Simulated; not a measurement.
Level of theory: DFT PBE, scalar-relativistic, plane waves, PAW. All cells share a 420 eV cutoff and Γ-centred k meshes spaced about 0.3 Å⁻¹ or finer (0.25 for metals, 2π included). No spin polarisation in the final relaxations.

All energies are static (0 K, no zero-point motion). All come from trial cells, and lower structures may exist.

Problem. These unrelaxed guesses for In2SiS are each relaxed within their symmetry. Order them by the energy at which they end, lowest first.
A.

```
In Si S
1.0
     4.21375    0.00000    0.00000
    -2.10688    3.64922    0.00000
     0.00000    0.00000    6.82649
In Si S
2 1 1
Cartesian
  0.0000 0.0000 6.0585
  2.1069 1.2164 2.4809
  2.1069 1.2164 6.8010
  0.0000 0.0000 3.4324
```

B.

```
In Si S
1.0
     3.93000    0.00000    0.00000
     0.00000    6.81000    0.00000
     0.00000    0.00000    6.41000
In Si S
4 2 2
Direct
  0.00000 0.16670 0.38500
  0.50000 0.33330 0.87500
  0.00000 0.83330 0.88500
  0.50000 0.66670 0.37500
  0.00000 0.83330 0.50000
  0.00000 0.16670 0.00000
  0.50000 0.33330 0.50000
  0.50000 0.66670 0.00000
```

C.

```
In Si S
1.0
     4.12181    0.00000    0.00000
     0.00000    4.30184    0.00000
    -0.87177    0.00000    5.53980
In Si S
2 1 1
Direct
  0.50000 0.15205 0.50000
  0.00000 0.69247 0.50000
  0.50000 0.09864 0.00000
  0.00000 0.87763 0.00000
```

D.

```
In Si S
1.0
    -2.77500    2.77500    5.55000
     2.77500   -2.77500    5.55000
     2.77500    2.77500   -5.55000
In Si S
4 2 2
Direct
  0.60500 0.62500 0.48000
  0.14500 0.12500 0.52000
  0.37500 0.85500 0.98000
  0.87500 0.39500 0.02000
  0.00000 0.00000 0.00000
  0.75000 0.25000 0.50000
  0.50000 0.50000 0.00000
  0.25000 0.75000 0.50000
```

Solution. D (ends in I-42d, 0 meV/atom), B (ends in Pmc2_1, 11 meV/atom), A (ends in P3m1, 67 meV/atom), C (ends in Pmm2, 81 meV/atom).

The k mesh leaves some 4 meV/atom of noise in the energy of each metallic cell. With atoms moved at random, I-42d and Pmc2_1 came back. Without a clear test, and held by symmetry: P3m1 and Pmm2.

Some types were kept out of the candidates beforehand, so the set may lack a known form.

Cost: 8 of the runs behind this (PBE cell relaxation; inputs of 4 to 8 atoms) took 6.3 s to 2.8 min of wall time each (median 41 s), on one thread of Intel Xeon Platinum 8488C (Sapphire Rapids). Launch command: `dft run input.yaml --threads 1 --pin off --max-ram 2560MiB --backend cpu --events-out ev --progress --plain --runs-dir out`. The hosts were shared, and the program was a development build.
